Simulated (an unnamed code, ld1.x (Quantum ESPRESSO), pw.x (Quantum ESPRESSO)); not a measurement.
Equation-of-state test of one RRKJ potential (boron)

* Element: B (Z = 5)
* Generator: ld1.x (Quantum ESPRESSO) 7.5
* Type: norm-conserving RRKJ (Kleinman–Bylander form)
* Functional: PBE
* Relativity: scalar-relativistic
* Frozen core: [He]
* Valence charge: 3
* Reference configuration: 2s1.5 2p1.5
* Partial waves: 2p (bound): rc 2.80 bohr; 2s (bound): rc 1.65 bohr
* Local potential: the s channel
* Core correction: a·sin(br)/r model core inside 0.70 bohr

Crystal test: fcc B in pw.x 7.5, no spin, 18³ k-points, Fermi–Dirac smearing 0.01 Ry, cutoffs 50/200 Ry. The reference is all-electron LAPW (unnamed code) with the same functional, mesh and smearing; V0 and B0 come from Birch–Murnaghan fits to the pressures at five volumes. Errors are pseudo minus all-electron; Δ is the rms difference of the E(V) curves that follow from these fits, minima aligned, over ±6 % about the mean V0. Mesh and smearing are coarse, so the numbers serve the comparison and aren't converged zero-temperature values; the lattice is a test structure that the element need not adopt.

All-electron: a0 = 2.867 Å (V0 = 5.89 Å³/atom), B0 = 270.8 GPa.

Problem. How far does the potential miss the all-electron equation of state?

Solution. mean pressure error (GPa): -9.10; a0 (Å): 2.828; a0 error (%): -1.36; B0 error (%): -14.1; Δ (meV/atom): 13.5. The largest radius (2.80 bohr) exceeds half the bond length (1.92 bohr), so the spheres overlap, which is one possible source of error among others. This is a poor potential for the solid.

| V (Å³/atom) | P all-electron (GPa) | P pseudo (GPa) |
| --- | --- | --- |
| 5.603 | 14.83 | 2.07 |
| 5.751 | 6.76 | -3.89 |
| 5.898 | -0.40 | -9.21 |
| 6.045 | -6.74 | -14.06 |
| 6.193 | -12.37 | -18.31 |

Problem. At the middle volume, how do free energy and pressure move when the wave cutoff is lowered (ecutrho kept at four times it)?

Solution.

| cutoff (Ry) | shift of F (meV/atom) | shift of P (GPa) |
| --- | --- | --- |
| 22 | +55.5 | -1.60 |
| 30 | +29.3 | +0.90 |
| 40 | +18.3 | -0.52 |

Input at the middle volume:

```
&control
  calculation='scf', prefix='x', pseudo_dir='./', outdir='./tmp', tstress=.true., disk_io='none'
/
&system
  ibrav=0, nat=1, ntyp=1, ecutwfc=50, ecutrho=200, nbnd=8,
  occupations='smearing', smearing='fd', degauss=0.01
/
&electrons
  conv_thr=1e-09, mixing_beta=0.4, electron_maxstep=70
/
ATOMIC_SPECIES
B 1.0 B.UPF
CELL_PARAMETERS angstrom
  0.00000000 1.43403007 1.43403007
  1.43403007 0.00000000 1.43403007
  1.43403007 1.43403007 0.00000000
ATOMIC_POSITIONS crystal
B 0.0000 0.0000 0.0000
K_POINTS automatic
18 18 18 0 0 0
```

```bash
pw.x < B.scf.in > B.scf.out
```

Lines of the output:

```
Message from routine setup:
     using ibrav=0 with symmetry is DISCOURAGED, use correct ibrav instead
     lattice parameter (alat)  =       3.8324  a.u.
     unit-cell volume          =      39.8017 (a.u.)^3
     number of electrons       =         3.00
     number of Kohn-Sham states=            8
     kinetic-energy cutoff     =      50.0000  Ry
     charge density cutoff     =     200.0000  Ry
     scf convergence threshold =      1.0E-09
     Exchange-correlation= PBE
     number of k points=   195  Fermi-Dirac smearing, width (Ry)=  0.0100
     iteration #  1     ecut=    50.00 Ry     beta= 0.40
     total energy              =      -6.06964617 Ry
     estimated scf accuracy    <       0.00299226 Ry
     iteration #  2     ecut=    50.00 Ry     beta= 0.40
     total energy              =      -6.06944201 Ry
     estimated scf accuracy    <       0.00104324 Ry
     iteration #  3     ecut=    50.00 Ry     beta= 0.40
     total energy              =      -6.06945739 Ry
     estimated scf accuracy    <       0.00000195 Ry
     iteration #  4     ecut=    50.00 Ry     beta= 0.40
     total energy              =      -6.06945748 Ry
     estimated scf accuracy    <       0.00000019 Ry
     iteration #  5     ecut=    50.00 Ry     beta= 0.40
     the Fermi energy is    14.5710 ev
!    total energy              =      -6.06945749 Ry
     estimated scf accuracy    <          4.7E-10 Ry
     smearing contrib. (-TS)   =      -0.00093152 Ry
     The total energy is F=E-TS. E is the sum of the following terms:
     one-electron contribution =       4.31195570 Ry
     hartree contribution      =       0.01364985 Ry
     xc contribution           =      -2.78067860 Ry
     ewald contribution        =      -7.61345291 Ry
     convergence has been achieved in   5 iterations
          total   stress  (Ry/bohr**3)                   (kbar)     P=      -92.10
     Message from routine punch:
     Nothing written, as per user request (disk_io='none')
```

The run at the middle volume (195 k-points, 5 iterations) took about 3.8 s on one core of a shared host (Neoverse-V1, 32 threads, 247 GiB, load 10).
